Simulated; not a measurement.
Level of theory: DFT PBE+D3(BJ), scalar-relativistic, plane waves, PAW. Settings: cutoff 420 eV, Γ-centred meshes spaced at most about 0.3 Å⁻¹, and about 0.25 Å⁻¹ or finer for metals (2π included), Gaussian smearing. Spin is collinear.

These are static total energies at zero pressure.

Compare these two cells of P2CO3, each relaxed at this level.

1. (parallel moments up to 1.8 μB)

```xyz
6
Lattice="4.8780 0.0000 0.0000 -2.4390 4.2245 0.0000 0.0000 0.0000 4.2402" Properties=species:S:1:pos:R:3 pbc="T T T"
P     0.0000    2.8163    0.7810
P     2.4390    1.4082    3.4592
C     0.0000    0.0000    2.1201
O     1.2195    2.1123    0.0000
O     2.4390    0.0000    0.0000
O    -1.2195    2.1123    0.0000
```

2. (parallel moments up to 1.5 μB)

```xyz
6
Lattice="5.2345 0.0000 0.0000 -2.6172 4.5332 0.0000 0.0000 0.0000 2.7490" Properties=species:S:1:pos:R:3 pbc="T T T"
P     0.0000    3.0221    0.0000
P     2.6172    1.5111    0.0000
C     0.0000    0.0000    0.0000
O     2.6172    0.0000    1.3745
O     1.3086    2.2666    1.3745
O    -1.3086    2.2666    1.3745
```

**Question.** Which form is favoured at zero pressure, and by what margin per atom?

**Answer.** Cell 1 is lower, by 0.85 eV/atom. Cell 1 has space group P-3m1 (No. 164), 14.6 Å³/atom and no gap on its mesh; cell 2 has space group P6/mmm (No. 191), 10.9 Å³/atom and no gap. The shortest distance is 1.61 Å (P–O) in cell 1 and 2.04 Å (P–O) in cell 2. In cell 1, P is surrounded by 3 O at 1.61 Å and 3 C at 3.12 Å; around C lie 6 P at 3.12 Å and 12 O at 3.23 Å (long against the sum of covalent radii); O is surrounded by 2 P at 1.61 Å, 4 O at 2.44 Å and 4 C at 3.23 Å. In cell 2, P has 6 O at 2.04 Å, 2 P at 2.75 Å, 3 C at 3.02 Å and 3 P at 3.02 Å; around C lie 2 C at 2.75 Å, 12 O at 2.96 Å and 6 P at 3.02 Å (long against the sum of covalent radii); O has 4 P at 2.04 Å, 6 O at 2.62–2.75 Å and 4 C at 2.96 Å. Both come from invented guesses.

The zero gap of P-3m1, P6/mmm may come from the functional, which often closes small gaps. Another magnetic order may lie lower. Cells relaxed within their symmetry can be saddle points.
